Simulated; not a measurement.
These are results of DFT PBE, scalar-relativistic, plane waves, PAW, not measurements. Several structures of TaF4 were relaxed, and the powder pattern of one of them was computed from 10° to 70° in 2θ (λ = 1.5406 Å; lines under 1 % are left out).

Cu Kα1 powder pattern (kinematic, no thermal factors).
| 2θ (°) | relative intensity |
| --- | --- |
| 19.56 | 37 |
| 23.70 | 100 |
| 30.66 | 24 |
| 36.63 | 11 |
| 36.84 | 21 |
| 39.72 | 10 |
| 43.91 | 18 |
| 48.49 | 15 |
| 50.50 | 27 |
| 50.99 | 10 |
| 55.29 | 13 |
| 58.62 | 12 |
| 60.69 | 11 |
| 61.27 | 2 |
| 63.85 | 6 |
| 67.48 | 5 |
| 69.12 | 5 |

Question: Which structure gives it?
1.

```
Ta F
1.0
     6.08994    0.00000    0.00000
     0.00000    6.08994    0.00000
     0.00000    0.00000    5.16004
Ta F
2 8
Direct
  0.00000 0.00000 0.25000
  0.00000 0.00000 0.75000
  0.10547 0.25226 0.00000
  0.74774 0.10547 0.00000
  0.89453 0.74774 0.00000
  0.25226 0.89453 0.00000
  0.89453 0.25226 0.50000
  0.25226 0.10547 0.50000
  0.10547 0.74774 0.50000
  0.74774 0.89453 0.50000
```

2.

```
Ta F
1.0
    -2.06012    2.06012    4.53505
     2.06012   -2.06012    4.53505
     2.06012    2.06012   -4.53505
Ta F
1 4
Direct
  0.00000 0.00000 0.00000
  0.79208 0.79208 0.00000
  0.50000 0.00000 0.50000
  0.00000 0.50000 0.50000
  0.20792 0.20792 0.00000
```

3.

```
Ta F
1.0
     5.60140    0.00000    0.00000
     0.00000   10.79645    0.00000
     0.00000    0.00000    2.85762
Ta F
2 8
Direct
  0.00000 0.00000 0.00000
  0.50000 0.50000 0.00000
  0.77595 0.40141 0.00000
  0.27595 0.09859 0.00000
  0.65557 0.61729 0.50000
  0.84443 0.11729 0.50000
  0.15557 0.88271 0.50000
  0.34443 0.38271 0.50000
  0.72405 0.90141 0.00000
  0.22405 0.59859 0.00000
```

4.

```
Ta F
1.0
    -2.41937    2.41937    2.41937
     2.41937   -2.41937    2.41937
     2.41937    2.41937   -2.41937
Ta F
1 4
Direct
  0.00000 0.00000 0.00000
  0.00000 0.00000 0.50000
  0.00000 0.50000 0.00000
  0.50000 0.50000 0.50000
  0.50000 0.00000 0.00000
```

Answer: 2. Its strongest line, at 2θ = 23.70°, has d = λ/(2 sin θ) = 3.751 Å and is the (1 0 1) reflection of the conventional I4/mmm cell with a = 4.120 Å, c = 9.070 Å. The others have their strongest lines at 14.5° (1); 17.8° (3); 26.0° (4).

The cells needn't be stable.
